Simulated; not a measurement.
Level of theory: DFT PBE, scalar-relativistic, plane waves, PAW. All cells share a 420 eV cutoff and Γ-centred k meshes spaced at most about 0.3 Å⁻¹ (about 0.25 or finer for metals, 2π included). No spin polarisation.

Temperature and zero-point effects are left out.

Compare these two cells of Sn2Te3O, each relaxed at this level.

A.

```
CELL_PARAMETERS angstrom
3.51160 2.02742 3.68874
-3.51160 2.02742 3.68874
0.00000 -4.05485 3.68874
ATOMIC_POSITIONS crystal
Sn 0.63385 0.63385 0.63385
Sn 0.36615 0.36615 0.36615
Te 0.00000 0.50000 0.00000
Te 0.50000 0.00000 0.00000
Te 0.00000 0.00000 0.50000
O 0.00000 0.00000 0.00000
```

B.

```
CELL_PARAMETERS angstrom
4.26121 0.00000 0.00000
0.00000 4.26121 0.00000
0.00000 0.00000 10.15387
ATOMIC_POSITIONS crystal
Sn 0.50000 0.50000 0.69387
Sn 0.00000 0.00000 0.43235
Te 0.50000 0.00000 0.94424
Te 0.00000 0.50000 0.94424
Te 0.50000 0.50000 0.35758
O 0.00000 0.00000 0.62773
```

Question: Which would you expect to be lower, and how large is the difference?

Answer: B is lower, by 0.42 eV/atom. A has space group R-3m (No. 166), 26.3 Å³/atom and no gap on its mesh; B has space group P4mm (No. 99), 30.7 Å³/atom and no gap. The shortest distance is 2.74 Å (Te–O) in A and 1.98 Å (Sn–O) in B. B holds Te–Te nets (shortest 3.01 Å); in A the shortest Te–Te distance is 3.51 Å. In A, Sn is surrounded by 1 Sn at 2.96 Å and 3 Te at 3.00 Å; Te has 2 O at 2.74 Å and 2 Sn at 3.00 Å; around O lie 6 Te at 2.74 Å. In B, around Sn on its first site lie 4 O at 3.09 Å and 5 Te at 3.32–3.41 Å; Te on a site of symmetry 2mm is surrounded by 4 Te at 3.01 Å and 2 Sn at 3.32 Å; O has 1 Sn at 1.98 Å and 4 Sn at 3.09 Å; 2 more sites not described. Both come from invented guesses.

No dispersion correction is applied, so the spacing and binding between layers, chains or molecules are poorly described (P4mm), and this can change margins and order among such cells. These runs have no spin–orbit coupling, which can matter for Te. Cells relaxed within their symmetry can be saddle points.
